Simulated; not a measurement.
Theory: DFT PBE, scalar-relativistic, plane waves, PAW. All cells share a 420 eV cutoff and Γ-centred k meshes spaced at most about 0.3 Å⁻¹ (about 0.25 or finer for metals, 2π included). No spin polarisation.

These are static total energies at zero pressure.

Compare these two cells of Al5As, each relaxed at this level.

A.

```cif
data_structure
_symmetry_space_group_name_H-M 'P6_322'
_symmetry_Int_Tables_number 182
_cell_length_a 5.0255
_cell_length_b 5.0255
_cell_length_c 9.3323
_cell_angle_alpha 90.000
_cell_angle_beta 90.000
_cell_angle_gamma 120.000
_cell_volume 204.12
loop_
_atom_site_label
_atom_site_type_symbol
_atom_site_symmetry_multiplicity
_atom_site_Wyckoff_symbol
_atom_site_fract_x
_atom_site_fract_y
_atom_site_fract_z
_atom_site_occupancy
Al1 Al 6 g 0.00000 0.66934 0.50000 1
Al2 Al 2 b 0.00000 0.00000 0.25000 1
Al3 Al 2 d 0.33333 0.66667 0.75000 1
As1 As 2 c 0.66667 0.33333 0.75000 1
```

B.

```cif
data_structure
_symmetry_space_group_name_H-M 'P-3m1'
_symmetry_Int_Tables_number 164
_cell_length_a 2.8918
_cell_length_b 2.8918
_cell_length_c 14.0800
_cell_angle_alpha 90.000
_cell_angle_beta 90.000
_cell_angle_gamma 120.000
_cell_volume 101.97
loop_
_atom_site_label
_atom_site_type_symbol
_atom_site_symmetry_multiplicity
_atom_site_Wyckoff_symbol
_atom_site_fract_x
_atom_site_fract_y
_atom_site_fract_z
_atom_site_occupancy
Al1 Al 2 d 0.33333 0.66667 0.17454 1
Al2 Al 2 d 0.66667 0.33333 0.33721 1
Al3 Al 1 b 0.00000 0.00000 0.50000 1
As1 As 1 a 0.00000 0.00000 0.00000 1
```

Question: Which would you expect to be lower, and how large is the difference?

Answer: A is lower, by 9 meV/atom. A has Al and As ordered on dhcp sites, space group P6_322 (No. 182), 17.0 Å³/atom and no gap on its mesh; B has Al and As ordered on fcc sites, space group P-3m1 (No. 164), 17.0 Å³/atom and no gap. Counting Al atoms around As (those within 1.25 times the shortest such distance or 1.15 times the sum of covalent radii, 1.27 where that leaves under three; the shortest distance is added where it exceeds 1.18 times the sum of covalent radii), A has As 12 from 2.9 Å and B has As 6 from 3.0 Å. Even the lower one lies +0.07 eV/atom against the reference forms of the elements (uncorrected), so neither is stable at this level. Both come from invented guesses. The lowest form computed isn't among them: it has space group Pmm2 (No. 25), 19.3 Å³/atom and lies 91 meV/atom below the best shown.

The k mesh leaves some 4 meV/atom of noise in the energy of each metallic cell. Cells relaxed within their symmetry can be saddle points. Some candidate types were left out of the draw beforehand, so a known form may be missing.
